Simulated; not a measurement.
# Sc: the cost of one run

Program: an electronic-structure code. Level of theory: DFT PBE, scalar-relativistic, plane waves, PAW, and further levels as typed in the inputs. These are calculated values, not measurements.

### 1 Starting point

It takes space group P-6m2 (No. 187, hexagonal). Conventional cell: a = 3.309 Å, b = 3.309 Å, c = 39.072 Å, α = 90.00°, β = 90.00°, γ = 120.00°. Sc (site symmetry 3m) has 9 Sc at 3.25 to 3.31 Å as nearest neighbours. Around Sc (site symmetry 3m) lie 12 Sc at 3.25 to 3.31 Å. Around Sc (site symmetry -6m2) lie 12 Sc at 3.25 to 3.31 Å.

Structure file:

```cif
data_structure
_symmetry_space_group_name_H-M 'P 1'
_symmetry_Int_Tables_number 1
_cell_length_a 3.3090
_cell_length_b 3.3090
_cell_length_c 39.0720
_cell_angle_alpha 90.000
_cell_angle_beta 90.000
_cell_angle_gamma 120.000
_cell_volume 370.50
loop_
_atom_site_label
_atom_site_type_symbol
_atom_site_fract_x
_atom_site_fract_y
_atom_site_fract_z
_atom_site_occupancy
Sc1 Sc 0.00000 0.00000 0.23034 1
Sc2 Sc 0.33333 0.66667 0.29776 1
Sc3 Sc 0.00000 0.00000 0.36517 1
Sc4 Sc 0.33333 0.66667 0.43259 1
Sc5 Sc 0.00000 0.00000 0.50000 1
Sc6 Sc 0.33333 0.66667 0.56741 1
Sc7 Sc 0.00000 0.00000 0.63483 1
Sc8 Sc 0.33333 0.66667 0.70224 1
Sc9 Sc 0.00000 0.00000 0.76966 1
```

### 2 Relaxing the atoms: Sc9 slab, no spin

File input.yaml:

```yaml
crystal:
  lattice:
    - [3.309, 0.0, 0.0]
    - [-1.6545, 2.8656780611, 0.0]
    - [0.0, 0.0, 39.072]
  atoms:
    - { symbol: Sc, position: [0.0, 0.0, 0.2303439803] }
    - { symbol: Sc, position: [0.3333333333, 0.6666666667, 0.2977579853] }
    - { symbol: Sc, position: [0.0, 0.0, 0.3651719902] }
    - { symbol: Sc, position: [0.3333333333, 0.6666666667, 0.4325859951] }
    - { symbol: Sc, position: [0.0, 0.0, 0.5] }
    - { symbol: Sc, position: [0.3333333333, 0.6666666667, 0.5674140049] }
    - { symbol: Sc, position: [0.0, 0.0, 0.6348280098] }
    - { symbol: Sc, position: [0.3333333333, 0.6666666667, 0.7022420147] }
    - { symbol: Sc, position: [0.0, 0.0, 0.7696560197] }
  periodic: [true, true, false]
scf:
  occupations: { method: gaussian, width: 0.05 }
  n_extra_bands: 30
output:
  forces: true
  stress: false
  write_density: true
  write_potential: true
  elf: true
  volumetric_format: npy
kpoints:
  mp_grid: { grid: [14, 14, 1] }
hamiltonian:
  xc: pbe
relax:
  f_tol: 0.01
  max_steps: 100
```

Run with:

```console
$ dft run input.yaml --threads 8 --pin off --max-ram 20480MiB --backend cpu --events-out ev --progress --plain --runs-dir out
```

**Question.** How long does this run take on 8 threads of Intel Xeon 6975P-C (Granite Rapids), shared host, and how much memory does it need?

About 31 s, with a peak of 2.8 GiB.
